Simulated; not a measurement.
Level of theory: DFT PBE, scalar-relativistic, plane waves, PAW. All cells share a 420 eV cutoff and Γ-centred k meshes spaced at most about 0.3 Å⁻¹ (2π included). No spin polarisation in the final relaxations.

These are static total energies at zero pressure. All come from trial cells, and lower structures may exist.

Problem. Order these relaxed structures of HfTi3O8 by energy, lowest first, with the energy over the lowest of them.
A.

```
Hf Ti O
1.0
     4.87937    0.00000    0.00000
     0.00000    4.87937    0.00000
     0.00000    0.00000    5.25528
Hf Ti O
1 3 8
Cartesian
  2.4397 2.4397 2.6276
  0.0000 0.0000 2.6276
  2.4397 0.0000 0.0000
  0.0000 2.4397 0.0000
  3.7421 1.1373 3.5507
  1.1373 3.7421 3.5507
  3.5673 3.5673 4.4000
  1.3121 1.3121 4.4000
  3.7421 3.7421 1.7046
  1.1373 1.1373 1.7046
  3.5673 1.3121 0.8553
  1.3121 3.5673 0.8553
```

B.

```
Hf Ti O
1.0
     4.67418    0.00000    0.00000
     0.00000    5.63552    0.00000
    -0.06512    0.00000    5.00662
Hf Ti O
1 3 8
Direct
  0.50000 0.57249 0.00000
  0.00000 0.42614 0.50000
  0.50000 0.93685 0.50000
  0.00000 0.07671 0.00000
  0.26510 0.63434 0.65312
  0.73490 0.63434 0.34688
  0.27080 0.87360 0.17070
  0.72920 0.87360 0.82930
  0.21126 0.35710 0.17879
  0.78874 0.35710 0.82121
  0.23675 0.12887 0.67604
  0.76325 0.12887 0.32396
```

Solution. B (0 meV/atom), A (85 meV/atom). Forms: B P2; A Hf and Ti ordered on fluorite sites, P-42m. Counting O atoms around Hf and Ti (those within 1.25 times the shortest such distance or 1.15 times the sum of covalent radii, 1.27 where that leaves under three; a plus sign parts nearer from farther groups; a slash parts the counts of unlike sites): B has Hf 6, Ti 4+2/6; A has Hf 4+4, Ti 4+4.

These runs have no spin–orbit coupling, which can matter for Hf. Cells relaxed within their symmetry can be saddle points. The P2 cell of HfTi3O8 came from shaking the P-42m one. Some types were kept out of the candidates beforehand, so the set may lack a known form.

Time and hardware: of two of the runs behind this (PBE cell relaxation; inputs of 12 atoms), the shorter took 42 s of wall time and the longer 79 s, on 4 threads of Intel Xeon at 2.5 GHz (Skylake/Cascade Lake). Launch command: `dft run input.yaml --threads 4 --pin off --max-ram 8192MiB --backend cpu --events-out ev --progress --plain --runs-dir out`. The hosts were shared, so the times are rough. The program was a development build.
